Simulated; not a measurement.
## Calculated with an electronic-structure code: IrO2, settings compared

Launch command:

```bash
dft run input.yaml --threads 1 --pin off --max-ram 2560MiB --backend cpu --events-out ev --progress --plain --runs-dir out
```

Input:

```yaml
crystal:
  lattice:
    - [4.66035894, 0.0, 0.0]
    - [0.0, 4.66035894, 0.0]
    - [0.0, 0.0, 3.06349476]
  atoms:
    - { symbol: Ir, position: [0.0, 0.0, 0.0], spin: 0.3 }
    - { symbol: Ir, position: [0.5, 0.5, 0.5], spin: 0.3 }
    - { symbol: O, position: [0.304, 0.304, 0.0] }
    - { symbol: O, position: [0.696, 0.696, 0.0] }
    - { symbol: O, position: [0.804, 0.196, 0.5] }
    - { symbol: O, position: [0.196, 0.804, 0.5] }
kpoints:
  mp_grid: { grid: [4, 4, 6], shift: [0, 0, 0] }
magnetization:
  spin_polarized: true
scf:
  occupations: { method: fermi_dirac }
hamiltonian:
  pseudopotentials: { kind: paw }
  xc: r2scan
  hubbard:
    projectors: all-electron-ortho-atomic
    sites: [{ species: Ir, l: d, u_eff: 2.1 }]
basis:
  ecutwfc: 500
output:
  forces: true
  stress: true
  eigenvalues: true
```

Origin of the cell: a known structure type with other elements, at an estimated volume, so it need not be a known compound.

The smearing width isn't typed, so it takes its default of 0.1 eV.

Output of this run (shortened):

```
Ir: projections on atomic orbitals take those of the free atom [Kr 4d10 4f14] 5s2 5p6 5d7 6s2, of charge +0.00 (hamiltonian.pseudopotentials.projection_atoms); the dataset's partial waves lea […]
O: projections on atomic orbitals take those of the free atom [He] 2s2 2p4, of charge +0.00 (hamiltonian.pseudopotentials.projection_atoms); the dataset's partial waves leave at most 1.9e-8 o […]
Pseudopotentials: kind: paw
Pseudopotential: Ir, paw, valence charge 17, recommended cutoff 500 eV (meta_gga), Ir.paw
Pseudopotential: O, paw, valence charge 6, recommended cutoff 500 eV (meta_gga), O.paw
Functional definition: r2SCAN
  exchange = r2scan_x(k0 = k0, k1 = k1, a1 = a1)
  correlation = r2scan_c
Crystal: 6 atoms, lattice volume = 66.536 Å³
Basis set: ecut = 500 eV, 1683 PW (Γ), exchange–correlation on 144×144×96 points (64 copies of the dense FFT grid, shifted against one another)
Bands: 36, of which v1, the nominal top of the filled ones, is band 29 counted from 1 (28 counted from 0)
[… 11 lines left out …]
Initial density: superposition of atomic densities (chi_scale 0.1, normalization cell, long waves kept (reshape's long-wave potential 0.00 eV rms))
Starting moments: Σ|m| = 0.6 μB on 2 of 6 sites
Functional: x = r2scan, c = r2scan; τ floored in thin density (d = 2e-4 eV/Å³)
SCF iter   1: F=—  HF=-26162.112898 eV  Δρ=5.17e-2  dr2=2.79e0  dr2_τ=1.61e-1  dr2_m=4.31e-2  M=0.307 μB ∫|m|=0.349 μB
SCF iter   2: F=—  HF=-26162.833134 eV  Δρ=3.65e-2  dr2=1.09e0  dr2_τ=2.46e-2  dr2_m=2.30e-2  M=0.329 μB ∫|m|=0.358 μB  defer=21  κ⁻¹=1.0e0(r=1)
SCF iter   3: F=—  HF=-26163.254260 eV  Δρ=2.12e-2  dr2=3.72e-1  dr2_τ=7.96e-3  dr2_m=1.27e-2  M=0.346 μB ∫|m|=0.368 μB  defer=21  κ⁻¹=5.3e-2(r=2)
SCF iter   4: F=—  HF=-26163.503778 eV  Δρ=5.99e-3  dr2=3.25e-2  dr2_τ=2.02e-3  dr2_m=7.30e-3  M=0.355 μB ∫|m|=0.372 μB  defer=22  κ⁻¹=2.5e-4(r=3)
SCF iter   5: F=—  HF=-26163.606973 eV  Δρ=6.00e-3  dr2=2.86e-2  dr2_τ=9.23e-4  dr2_m=4.69e-3  M=0.365 μB ∫|m|=0.379 μB  defer=39  κ⁻¹=6.3e-5(r=4)
[… 18 lines left out …]
SCF iter  24: F=—  HF=-26163.731862 eV  Δρ=2.71e-5  dr2=4.24e-7  dr2_τ=2.55e-8  dr2_m=3.43e-8  M=1.264 μB ∫|m|=1.305 μB  defer=47  κ⁻¹=5.3e-4(r=5)
SCF iter  25: F=—  HF=-26163.731865 eV  Δρ=1.51e-5  dr2=1.71e-7  dr2_τ=6.65e-9  dr2_m=2.78e-8  M=1.263 μB ∫|m|=1.305 μB  defer=47  κ⁻¹=3.7e-4(r=6)
SCF iter  26: F=—  HF=-26163.731866 eV  Δρ=1.24e-5  dr2=9.79e-8  dr2_τ=4.94e-9  dr2_m=2.63e-8  M=1.262 μB ∫|m|=1.304 μB  κ⁻¹=7.2e-5(r=7)
SCF iter  27: F=-26163.731867 eV  HF=-26163.731867 eV  Δρ=4.68e-6  dr2=1.89e-8  dr2_τ=5.58e-10  dr2_m=2.53e-9  M=1.262 μB ∫|m|=1.304 μB  κ⁻¹=1.7e-5(r=8)
SCF iter  28: F=-26163.731867 eV  HF=-26163.731867 eV  Δρ=2.83e-6  dr2=9.92e-9  dr2_τ=2.19e-10  dr2_m=3.50e-10  M=1.262 μB ∫|m|=1.304 μB
SCF 1 converged in 28 iterations: F = -26163.731867 eV  dr2 = 9.92e-9
this state was not tested for a lower state beside it, because the mixer in use, unlike msr1, does not test its closes by its own steps (another_mixer; see scf.mixing.algorithm and scf.lower_state_search)
SCF converged after 28 iterations
Magnetization: 1.2619 μB (29.6309 up, 28.3691 down)
Absolute magnetization: 1.3057 μB (∫|ρ↑−ρ↓|, with the PAW one-centre terms)
Spin contamination: 0.0052 ħ² per cell (⟨S²⟩ above its minimum at these occupations)
Per-site moments (μB) at R_I (Å): [(0.261693, 0.826479), (0.261693, 0.826479), (0.132908, 0.826479), (0.132908, 0.826479), (0.132908, 0.826479), (0.132908, 0.826479)]
Free energy (F): -26163.731867 eV
Harris-Foulkes:  -26163.731867 eV  (|F-HF|=1.46e-8)
Internal energy: -26163.659214 eV  (E = F + TS)
E sigma→0 (E₀):  -26163.695540 eV
Entropy (-TS):   -0.072653 eV (-12.109 meV/atom)
Fermi energy:    12.841792 eV
--- Per-component energies (eV) ---
  E_band       = -563.105765
  E_kinetic    = 1941.532880
  E_local      = -4628.517516  (includes V_loc(G=0)·N_el)
  E_nonlocal   = 339.303676
  E_hartree    = 1714.316889
  E_xc         = -797.265112
  E_vxc        = -1076.723096  (∫ρ·V_xc dr)
  E_hubbard    = 3.024042  (on-site DFT+U / exact-exchange correction)
  E_vhub       = -8.740926  (the Hubbard potential's part of the band-sum identity)
  E_paw        = -19138.145968  (= ΣΔE_a)
  E_vpaw       = -624.935534  (= ΣTr[D̂ρ^β])
  E_aug_tail   = 0.004301  (compensation charges beyond the density's cutoff)
  E_vtau       = 66.335005  (kinetic-family band-sum trace: ∫τ·v_τ [+ j·A + Jᵃ·Aᵃ] dr)
[… 8 lines left out …]
  atom   3  O     -0.087292    -0.087292     0.000000
  atom   4  O      0.087292     0.087292     0.000000
  atom   5  O     -0.087292     0.087292     0.000000
  atom   6  O      0.087292    -0.087292     0.000000
  max |Σ_I F_I| component: 2.78e-17 eV/Å
--- Stress (GPa, compression-positive) ---
      -12.632081       0.000000       0.000000
        0.000000     -12.632081       0.000000
        0.000000       0.000000       4.923235
  P = ⅓ Tr σ = -6.7803 GPa (-67.803 kbar)
Occupation matrices written to <dir>
```

The same input was run again with these changes:

1. `basis.ecutwfc` 500 → "18.4 Ry"; `crystal.symmetry` default → { detect: false }
2. `basis.ecutwfc` 500 → "40.4 Ry"
3. `magnetization` { spin_polarized: true } → { spin_polarized: true, spin_orbit: true }; `hamiltonian.pseudopotentials` { kind: paw } → { kind: nc }; `scf.max_iter` default → 80; typed moments: Ir1 0.3, Ir2 0.3

| run | end | SCF iterations | P (GPa) | max force component (eV/Å) | moment (μB) | ΔE(σ→0) (meV/atom) |
| --- | --- | --- | --- | --- | --- | --- |
| base | converged | 28 | -6.78 | 0.087 | 1.26 | 0 |
| 1 | converged | 36 | -13.42 | 0.031 | 1.05 | 1665.04 |
| 2 | converged | 28 | -6.79 | 0.087 | 1.26 | -1.40 |
| 3 | input refused | 0 | – | – | – | – |

Energies are compared only where functional, datasets, charge and starting cell are the same.

Not properties of the system: run 1 (too coarse or loose: `basis.ecutwfc` = "18.4 Ry").

Caveats of the base run: no spin-orbit coupling, though heavy elements are present; one start, so the magnetic state may not be the lowest; the k mesh is coarse if the cell is a metal.

Run 1: the cutoff lies below the datasets' advice.

Time of the base run: 28 s of wall time on 1 CPU thread(s) of a shared host, from the program's own first density.
